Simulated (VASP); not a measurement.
# A VASP study of CdS (Hawleyite) (LDA): structure first, properties next, part 2 of 4

What structure does CdS (Hawleyite) take at this level, and what are its properties? The start is a cell from a database of measured crystal structures.

VASP 6.6.1; LDA; plane waves and PAW (Cd, S).

So far, gap on the k-mesh (eV): step 2 (full relaxation (LDA)) 0.968; step 3 (second relaxation) 0.968. The relaxed cell has a = 5.762 Å (conventional setting).

### Step 4. Single point with fields (LDA)

The relaxed cell gets a fresh self-consistent run, on a basis set for its own volume, to fix the density and to check the remaining stress.

Contents of INCAR:

```
SYSTEM = CdS
PREC = Accurate
ENCUT = 400
EDIFF = 1E-06
NELM = 100
ISMEAR = 0
SIGMA = 0.05
LREAL = .FALSE.
ALGO = Normal
GGA = CA
NBANDS = 15
LORBIT = 11
LWAVE = .FALSE.
LCHARG = .TRUE.
ISIF = 2
LELF = .TRUE.
LVHAR = .TRUE.
```

Contents of POSCAR:

```
CdS
1.0
    0.0000000000      2.8808819730      2.8808819730
    2.8808819730      0.0000000000      2.8808819730
    2.8808819730      2.8808819730      0.0000000000
Cd S
1 1
Direct
    0.0000000000      0.0000000000      0.0000000000
    0.2500000000      0.2500000000      0.2500000000
```

Contents of KPOINTS:

```
Automatic mesh
0
Gamma
6 6 6
0 0 0
```

Potentials, in the order of the species: Cd and S (LDA family, release 64).

Launch:

```
mpirun -np 2 vasp_std
```

The program printed:

```text
[banner, memory and clock lines left out]
running    2 mpi-ranks, on    1 nodes
 distrk:  each k-point on    2 cores,    1 groups
 distr:  one band on    1 cores,    2 groups

 POSCAR found type information on POSCAR CdS
 POSCAR found :  2 types and       2 ions
 LDA part: xc-table for (Slater(with rela. corr.)+CA(PZ))
 , standard interpolation
|                                                                             |
|           W    W    AA    RRRRR   N    N  II  N    N   GGGG   !!!           |
|           W    W   A  A   R    R  NN   N  II  NN   N  G    G  !!!           |
|           W    W  A    A  R    R  N N  N  II  N N  N  G       !!!           |
|           W WW W  AAAAAA  RRRRR   N  N N  II  N  N N  G  GGG   !            |
|           WW  WW  A    A  R   R   N   NN  II  N   NN  G    G                |
|           W    W  A    A  R    R  N    N  II  N    N   GGGG   !!!           |
|                                                                             |
|     The number of bands has been changed from the values supplied in        |
|     The orbitals not found in the WAVECAR file will be initialized with     |
|     random numbers, which is usually adequate. For correlated               |
|     calculations, however, you should redo the groundstate calculation.     |
|     I found NBANDS = 15. Now, NBANDS = 16.                                  |
|                                                                             |

 POSCAR, INCAR and KPOINTS ok, starting setup
 FFT: planning ... GRIDC
 FFT: planning ... GRID_SOFT
 FFT: planning ... GRID
 WAVECAR not read
 entering main loop
       N       E                     dE             d eps       ncg     rms          rms(c)
DAV:   1     0.953998062931E+02    0.95400E+02   -0.78978E+03   536   0.847E+02
DAV:   2    -0.450926287863E+01   -0.99909E+02   -0.94323E+02   648   0.236E+02
DAV:   3    -0.789938651128E+01   -0.33901E+01   -0.33858E+01   648   0.463E+01
DAV:   4    -0.791884417893E+01   -0.19458E-01   -0.19457E-01   632   0.339E+00
DAV:   5    -0.791909386541E+01   -0.24969E-03   -0.24968E-03   648   0.359E-01    0.881E+00
DAV:   6    -0.743488643570E+01    0.48421E+00   -0.76526E-01   776   0.119E+01    0.689E+00
DAV:   7    -0.740727020108E+01    0.27616E-01   -0.16075E-01   648   0.289E+00    0.316E+00
DAV:   8    -0.740225423759E+01    0.50160E-02   -0.17795E-02   552   0.168E+00    0.257E-01
DAV:   9    -0.740183074050E+01    0.42350E-03   -0.19862E-03   680   0.705E-01    0.499E-02
DAV:  10    -0.740181943149E+01    0.11309E-04   -0.16911E-04   592   0.161E-01    0.544E-02
DAV:  11    -0.740183019636E+01   -0.10765E-04   -0.41155E-05   632   0.639E-02    0.139E-02
DAV:  12    -0.740182552945E+01    0.46669E-05   -0.16614E-05   792   0.566E-02    0.702E-03
DAV:  13    -0.740182564686E+01   -0.11741E-06   -0.11894E-06   440   0.814E-03
   1 F= -.74018256E+01 E0= -.74018256E+01  d E =-.851906E-18
```

It took 4.2 s on 2 MPI ranks of Intel Xeon 6975P-C (Granite Rapids), shared host; peak memory 0.23 GiB; 7.2 s of CPU time.

Parts of OUTCAR (step 4):

```text
The static configuration has the point symmetry T_d .

 Found     16 irreducible k-points:

   k-points           NKPTS =     16   k-points in BZ     NKDIM =     16   number of bands    NBANDS=     16

   NELECT =      18.0000    total number of electrons

 E-fermi :   1.7524

 k-point     1 :       0.0000    0.0000    0.0000
  band No.  band energies     occupation
    ...
      5      -5.9282      2.00000
      6      -5.9282      2.00000
      7       1.4619      2.00000
      8       1.4619      2.00000
      9       1.4619      2.00000
     10       2.4300      0.00000
     11       7.8087      0.00000
     12       7.8087      0.00000
     13       7.8087      0.00000
     14      12.7384      0.00000
    ...

 k-point     2 :       0.1667    0.0000    0.0000
  band No.  band energies     occupation
    ...
      5      -5.9297      2.00000
      6      -5.9297      2.00000
      7      -0.1640      2.00000
      8       1.2351      2.00000
      9       1.2351      2.00000
     10       3.6469      0.00000
     11       7.4747      0.00000
     12       8.1464      0.00000
     13       8.1464      0.00000
     14      12.0846      0.00000
    ...

  Total       -0.0149635     -0.0149635     -0.0149635      0.0000000      0.0000000     -0.0000000
  in kB       -0.5013447     -0.5013447     -0.5013447      0.0000000      0.0000000     -0.0000000
  external PRESSURE =      -0.5013447 kB  Pullay stress =       0.0000000 kB

  FREE ENERGIE OF THE ION-ELECTRON SYSTEM (eV)
  ---------------------------------------------------
  free  energy   TOTEN  =        -7.4018256469 eV

  energy  without entropy=       -7.4018256469  energy(sigma->0) =       -7.40182565

[... 10 parts as in an earlier step ...]

[... 4 further parts left out ...]
```

Numbers from this step:

* SCF cycles: 13
* bands: 16
* Fermi energy: 1.752 eV
* pressure: -0.05013 GPa

Valence electrons inside each PAW sphere by angular momentum. Sphere charges, by row:

| atom | s (e) | p (e) | d (e) | tot (e) |
| --- | --- | --- | --- | --- |
| Cd1 | 0.449 | 0.357 | 9.55 | 10.36 |
| S2 | 1.322 | 2.392 | 0 | 3.714 |

Valence density in the ac plane of a cell with a along [110], b along [-110] and c along [001] of the cube at fractional y = 0.000, with atoms of Cd and S within 0.2 Å of it. It is the smooth field of the valence electrons, not physical close to the nuclei.

Ten steps, logarithmic in the rise over the least value, from '_' (0.0 e/Å³) to '@' (8.7 e/Å³), each cell a mean:
```
@@%%++------------++%%@@@@##==----------==##@@
##**==--========--==**####++--====++====--++##
==----==++++++++==----====----++++++++++----==
::::--==++----++==--::::::::==++++::++++--::::
__..::==++====++==::..__..::--++++==++++--....
____..--==++++==--..______..::==++++++==::..__
____..::--====--::..________..::--==--::..____
______....::::....____________..::::::..______
__________....____________________..__________
______________________________________________
______________________________________________
....________________......__________________..
::::..____________..::::::::..__________..::::
++==--..________..--==++++==::________..::==++
%%##==::..____..::++##%%%%**--..______..--**%%
@@%%**--........--**%%@@@@##==::......::==##@@
```
Columns run along a (8.1 Å), rows up along c (5.8 Å), edges of the conventional cell, whose origin can differ from the input's. Atoms in or near the plane, at fractional coordinates: Cd at (0.50, 0.00), Cd at (0.00, 0.00), S at (0.75, 0.75), S at (0.25, 0.75).

Electrostatic potential energy in the ac plane of a cell with a along [110], b along [-110] and c along [001] of the cube at fractional y = 0.000, with atoms of Cd and S within 0.2 Å of it. With pseudopotentials it is smooth inside the atoms' cores, unlike the true potential.

Ten even steps from '_' (-77 eV) to '@' (5 eV), each cell a mean:
```
####%%@@@@@@@@@@@@%%########%%@@@@@@@@@@%%####
####%%@@%%####%%@@%%######%%%%%%######%%%%%%##
%%%%@@%%++....++%%@@%%%%%%%%@@##::..::##@@%%%%
@@@@@@##::____::##@@@@@@@@@@@@++______++@@@@@@
@@@@@@%%--____--%%@@@@@@@@@@@@**______**@@@@@@
@@@@@@@@##====##@@@@@@@@@@@@@@%%++--++%%@@@@@@
@@@@@@@@@@%%%%@@@@@@@@@@@@@@@@@@@@%%@@@@@@@@@@
@@@@@@@@@@@@@@@@@@@@@@@@@@@@@@@@@@@@@@@@@@@@@@
@@@@@@@@@@@@@@@@@@@@@@@@@@@@@@@@@@@@@@@@@@@@@@
@@@@@@@@@@@@@@@@@@@@@@@@@@@@@@@@@@@@@@@@@@@@@@
@@@@@@@@@@@@@@@@@@@@@@@@@@@@@@@@@@@@@@@@@@@@@@
@@@@@@@@@@@@@@@@@@@@@@@@@@@@@@@@@@@@@@@@@@@@@@
@@@@@@@@@@@@@@@@@@@@@@@@@@@@@@@@@@@@@@@@@@@@@@
%%%%%%@@@@@@@@@@@@%%%%%%%%%%@@@@@@@@@@@@@@%%%%
####%%@@@@@@@@@@@@%%########%%@@@@@@@@@@%%####
####%%@@@@@@@@@@%%%%########%%@@@@@@@@@@%%####
```
Columns run along a (8.1 Å; values clipped at the 3rd and 97th percentile), rows up along c (5.8 Å), edges of the conventional cell, whose origin can differ from the input's. Atoms in or near the plane, at fractional coordinates: Cd at (0.50, 0.00), Cd at (0.00, 0.00), S at (0.75, 0.75), S at (0.25, 0.75).

ELF in the ac plane of a cell with a along [110], b along [-110] and c along [001] of the cube at fractional y = 0.000, with atoms of Cd and S within 0.2 Å of it. It is the smooth field of the valence electrons, not physical close to the nuclei.

Ten even steps from '0' (0.01) to '9' (0.85), each cell a mean:
```
00225775220001247874210
12259999522112379997321
22489889842222699899622
12699559962114897479841
02698669962014897579841
01589999851003799999730
00368998630001478987410
00125665210000145654100
00001221000000012211000
00000000000000000000000
00000000000000000000000
11000000001110000000001
21110000111221100000112
22210000122222210001222
01321111231012211111221
00222332220001223432210
```
Columns run along a (8.1 Å), rows up along c (5.8 Å), edges of the conventional cell, whose origin can differ from the input's. Atoms in or near the plane, at fractional coordinates: Cd at (0.50, 0.00), Cd at (0.00, 0.00), S at (0.75, 0.75), S at (0.25, 0.75).

In this run the pressure is -0.05 GPa, small enough to go on.

### Step 5. Bands along the symmetry lines (LDA)

Levels along the symmetry lines show where the bands peak and cross; KPOINTS_OPT computes them in the converged potential.

Contents of INCAR:

```
SYSTEM = CdS
PREC = Accurate
ENCUT = 400
EDIFF = 1E-06
NELM = 100
ISMEAR = 0
SIGMA = 0.05
LREAL = .FALSE.
ALGO = Normal
GGA = CA
NBANDS = 21
LORBIT = 11
LWAVE = .FALSE.
LCHARG = .FALSE.
KPAR = 2
```

POSCAR is that of step 4.

KPOINTS is that of step 4.

Contents of KPOINTS_OPT:

```
Line mode
16
Line-mode
Reciprocal
  0.00000000   0.00000000   0.00000000 GAMMA
  0.50000000   0.00000000   0.50000000 X

  0.50000000   0.00000000   0.50000000 X
  0.50000000   0.25000000   0.75000000 W

  0.50000000   0.25000000   0.75000000 W
  0.37500000   0.37500000   0.75000000 K

  0.37500000   0.37500000   0.75000000 K
  0.00000000   0.00000000   0.00000000 GAMMA

  0.00000000   0.00000000   0.00000000 GAMMA
  0.50000000   0.50000000   0.50000000 L

  0.50000000   0.50000000   0.50000000 L
  0.62500000   0.25000000   0.62500000 U

  0.62500000   0.25000000   0.62500000 U
  0.50000000   0.25000000   0.75000000 W

  0.50000000   0.25000000   0.75000000 W
  0.50000000   0.50000000   0.50000000 L

  0.50000000   0.50000000   0.50000000 L
  0.37500000   0.37500000   0.75000000 K

  0.62500000   0.25000000   0.62500000 U
  0.50000000   0.00000000   0.50000000 X
```

Launch:

```
mpirun -np 2 vasp_std
```

The program printed:

```text
[... set-up lines as in an earlier step ...]
 entering main loop
       N       E                     dE             d eps       ncg     rms          rms(c)
DAV:   1     0.102535936975E+03    0.10254E+03   -0.77940E+03   696   0.645E+02
DAV:   2    -0.367066520626E+01   -0.10621E+03   -0.98797E+02   762   0.197E+02
DAV:   3    -0.789837129315E+01   -0.42277E+01   -0.42065E+01   797   0.417E+01
DAV:   4    -0.791891985238E+01   -0.20549E-01   -0.20546E-01   757   0.292E+00
DAV:   5    -0.791909605424E+01   -0.17620E-03   -0.17620E-03   825   0.249E-01    0.880E+00
DAV:   6    -0.743520077221E+01    0.48390E+00   -0.45823E-01   887   0.907E+00    0.695E+00
DAV:   7    -0.740737854894E+01    0.27822E-01   -0.13690E-01   802   0.214E+00    0.313E+00
DAV:   8    -0.740222056432E+01    0.51580E-02   -0.14704E-02   762   0.121E+00    0.259E-01
DAV:   9    -0.740182910509E+01    0.39146E-03   -0.13814E-03   829   0.494E-01    0.692E-02
DAV:  10    -0.740181952689E+01    0.95782E-05   -0.12083E-04   772   0.117E-01    0.591E-02
DAV:  11    -0.740182835165E+01   -0.88248E-05   -0.42186E-05   785   0.430E-02    0.294E-02
DAV:  12    -0.740182554816E+01    0.28035E-05   -0.62435E-06   859   0.301E-02    0.878E-03
DAV:  13    -0.740182564227E+01   -0.94112E-07   -0.10470E-06   566   0.512E-03
   1 F= -.74018256E+01 E0= -.74018256E+01  d E =-.712912E-12
 Start KPOINTS_OPT (optional k-point list driver)
k-point batch [1-16\160]
       N       E                     dE             ncg
DAV:   1     0.367025282657E+03   -0.44962E+04      720
DAV:   2    -0.126248349017E+04   -0.16295E+04      762
DAV:   3    -0.132703209349E+04   -0.64549E+02      812
DAV:   4    -0.132733997815E+04   -0.30788E+00      755
DAV:   5    -0.132734242399E+04   -0.24458E-02      841
DAV:   6    -0.132734245221E+04   -0.28224E-04      771
DAV:   7    -0.132734245256E+04   -0.35081E-06      729
[...]
k-point batch [145-160\160]
       N       E                     dE             ncg
DAV:   1     0.233892695468E+03   -0.86499E+04      720
DAV:   2    -0.135711463027E+04   -0.15910E+04      755
DAV:   3    -0.141647676187E+04   -0.59362E+02      810
DAV:   4    -0.141676942972E+04   -0.29267E+00      767
DAV:   5    -0.141677194859E+04   -0.25189E-02      838
DAV:   6    -0.141677198119E+04   -0.32599E-04      792
DAV:   7    -0.141677198166E+04   -0.47257E-06      760
```

The job ended after 18 s (2 MPI ranks; peak memory 0.29 GiB).

OUTCAR, selected parts (step 5):

```text
   k-points           NKPTS =     16   k-points in BZ     NKDIM =     16   number of bands    NBANDS=     21

   NELECT =      18.0000    total number of electrons

 E-fermi :   1.6863

 k-point     1 :       0.0000    0.0000    0.0000
  band No.  band energies     occupation
    ...
      5      -5.9281      2.00000
      6      -5.9281      2.00000
      7       1.4620      2.00000
      8       1.4620      2.00000
      9       1.4620      2.00000
     10       2.4300      0.00000
     11       7.8088      0.00000
     12       7.8088      0.00000
     13       7.8088      0.00000
     14      12.7385      0.00000
    ...

  Total       -0.0165416     -0.0165416     -0.0165416     -0.0000000      0.0000000      0.0000000
  in kB       -0.5542180     -0.5542180     -0.5542180     -0.0000000      0.0000000      0.0000000
  external PRESSURE =      -0.5542180 kB  Pullay stress =       0.0000000 kB

 POSITION                                       TOTAL-FORCE (eV/Angst)
 -----------------------------------------------------------------------------------
      0.00000      0.00000      0.00000         0.000000      0.000000     -0.000000
      1.44044      1.44044      1.44044        -0.000000     -0.000000      0.000000
 -----------------------------------------------------------------------------------
    total drift:                                0.000000      0.000000      0.000000

  FREE ENERGIE OF THE ION-ELECTRON SYSTEM (eV)
  ---------------------------------------------------
  free  energy   TOTEN  =        -7.4018256423 eV

  energy  without entropy=       -7.4018256423  energy(sigma->0) =       -7.40182564

[... 8 parts as in an earlier step ...]

[... 8 further parts left out ...]
```

Spin-orbit coupling is off here; it would split degenerate levels.

Numbers from this step:

| Property | Result |
| --- | --- |
| bands | 21 |
| Fermi energy | 1.686 eV |
| pressure | -0.05542 GPa |
| least gap on mesh and path | 0.9680 eV |
| least direct gap on mesh and path | 0.9680 eV |

The electronic bands at the labelled points (eV, zero at the valence-band top; v1 is the highest filled band, c1 the lowest empty one):

```csv
point,v4,v3,v2,v1,c1,c2,c3,c4
Γ,-7.39,0.00,0.00,0.00,0.97,6.35,6.35,6.35
0.53 of the way,-7.34,-2.62,-1.23,-1.23,3.56,4.51,8.15,8.23
X,-6.90,-4.22,-2.06,-2.06,3.24,4.20,9.12,10.76
0.53 of the way,-6.78,-4.20,-2.32,-2.24,4.09,4.80,8.48,8.72
W,-6.68,-4.19,-2.51,-2.39,5.23,5.45,7.09,7.82
0.53 of the way,-6.72,-4.21,-2.71,-1.95,4.49,5.40,7.74,8.34
K,-6.74,-4.22,-2.78,-1.68,4.00,5.38,8.34,8.98
0.47 of the way,-7.31,-3.12,-1.67,-0.54,3.69,6.01,6.45,7.21
Γ,-7.39,0.00,0.00,0.00,0.97,6.35,6.35,6.35
0.53 of the way,-7.38,-2.87,-0.48,-0.48,2.69,6.20,6.90,6.90
L,-6.97,-4.75,-0.83,-0.83,2.83,6.84,6.84,7.33
0.53 of the way,-6.86,-4.47,-2.04,-1.20,4.02,5.72,7.60,7.69
U,-6.74,-4.22,-2.78,-1.68,4.00,5.38,8.34,8.98
0.53 of the way,-6.71,-4.20,-2.69,-2.02,4.61,5.40,7.61,8.25
W,-6.68,-4.19,-2.51,-2.39,5.23,5.45,7.09,7.82
0.53 of the way,-6.85,-4.47,-2.01,-1.28,4.17,5.66,7.14,8.12
L,-6.97,-4.75,-0.83,-0.83,2.83,6.84,6.84,7.33
0.53 of the way,-6.86,-4.47,-2.04,-1.20,4.02,5.72,7.60,7.69
K,-6.74,-4.22,-2.78,-1.68,4.00,5.38,8.34,8.98
jump to U,-6.74,-4.22,-2.78,-1.68,4.00,5.38,8.34,8.98
0.47 of the way,-6.83,-4.22,-2.39,-1.94,3.59,4.58,8.80,9.94
X,-6.90,-4.22,-2.06,-2.06,3.24,4.20,9.12,10.76
```

Of the projections kept (Cd, S), the largest for each band there; the rest of the weight can lie on other orbitals:

| point | v4 | v3 | v2 | v1 | c1 | c2 | c3 | c4 |
| --- | --- | --- | --- | --- | --- | --- | --- | --- |
| Γ | Cd 1.00 | S 0.77 | S 0.77 | S 0.77 | Cd 0.52 | Cd 0.99 | Cd 0.99 | Cd 0.99 |
| X | Cd 0.92 | Cd 0.56 | S 0.77 | S 0.77 | Cd 0.77 | Cd 0.76 | S 0.80 | Cd 0.53 |
| W | Cd 0.92 | Cd 0.50 | S 0.76 | S 0.67 | S 0.59 | Cd 0.52 | Cd 0.73 | Cd 0.56 |
| K | Cd 0.92 | Cd 0.50 | S 0.70 | S 0.76 | Cd 0.76 | S 0.52 | S 0.72 | Cd 0.61 |
| Γ | Cd 1.00 | S 0.77 | S 0.77 | S 0.77 | Cd 0.52 | Cd 0.99 | Cd 0.99 | Cd 0.99 |
| L | Cd 0.95 | S 0.58 | S 0.76 | S 0.76 | Cd 0.69 | Cd 0.90 | Cd 0.90 | S 0.80 |

The path finds the gap of the mesh within 0.02 eV, so the mesh comes close to both band edges.

(Part 2 of 4 ends here.)

[Lines on the potential files, build, host, timing and source positions are cut from VASP's logs without a mark.]

[Logs are printed without paths, hosts, clocks, repeated set-up lines and the standing remarks that a program may print on its own settings, such as how far it seeks lower states.]

[Hosts, paths, dates, database ids (printed as entryN), source tags and the programs' standing remarks are cut or masked in the printed files.]

[A measured line is paired with the nearest computed mode of its activity, which favours agreement.]

[In band tables of VASP the shares of atoms and orbitals are scaled to a sum of 1 inside the atoms' spheres.]
